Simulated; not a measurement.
The elements of this relaxed trial crystal are hidden behind letters.

```
lattice vectors (Å)
   1.8659    1.0773   12.3658
  -1.8659    1.0773   12.3658
   0.0000   -2.1546   12.3658
fractional positions
X 0.7460 0.7460 0.7460
X 0.5003 0.5003 0.5003
X 0.2547 0.2547 0.2547
Z 0.9985 0.9985 0.9985
Q 0.9453 0.9453 0.9453
Q 0.6818 0.6818 0.6818
Q 0.4365 0.4365 0.4365
Q 0.1908 0.1908 0.1908
```

Theory: DFT PBE, scalar-relativistic, plane waves, PAW. Settings of the last relaxation (8-atom cell): 420 eV, 12×12×12 k points, Gaussian smearing of 0.02 eV, no spin polarisation.

- Space group: R3m (No. 160)
- Conventional cell: a = 3.732 Å, c = 37.097 Å
- Volume per atom: 18.64 Å³
- Density: 2.40 g/cm³
- Formation energy: −0.379 eV/atom
- Gap on the 12×12×12 mesh of the 8-atom cell: 1.11 eV

Energies are uncorrected and count from the elements' standard states at the same level.

Q: X is a p-block element of period 3, Z is a p-block element of period 2 and Q is a p-block element of period 3. Which elements are they?

A: X = Al, Z = B, Q = P, so the formula is Al3BP4. Density times volume gives a mean mass of 2.40 × 18.64/1.6605 = 26.9 u per atom, and this set has 27.0 u. Al on its first site is surrounded by 4 P at 2.33–2.38 Å; B is surrounded by 1 P at 1.97 Å and 3 P at 2.24 Å; P on its first site is surrounded by 1 B at 1.97 Å and 3 Al at 2.33 Å; 5 more sites not described. Other sets within the hints have nearly the same mass, so mass alone doesn't settle it; this one was computed.

Kohn–Sham gaps at this level usually fall short of measured ones. A structure relaxed within its symmetry needn't be a true minimum. Another cell of the same search, in Pmn2_1, lies 96 meV/atom lower, so this cell isn't the stable form at this level.

Time and hardware: 3 of the runs behind this (PBE cell relaxation; inputs of 8 to 16 atoms) needed 26 s to 2.5 min of wall time each, on one thread of Intel Xeon 6975P-C (Granite Rapids). Launch command: `dft run input.yaml --threads 1 --pin off --max-ram 2560MiB --backend cpu --events-out ev --progress --plain --runs-dir out`. The hosts were shared with other jobs. The program was a development build.
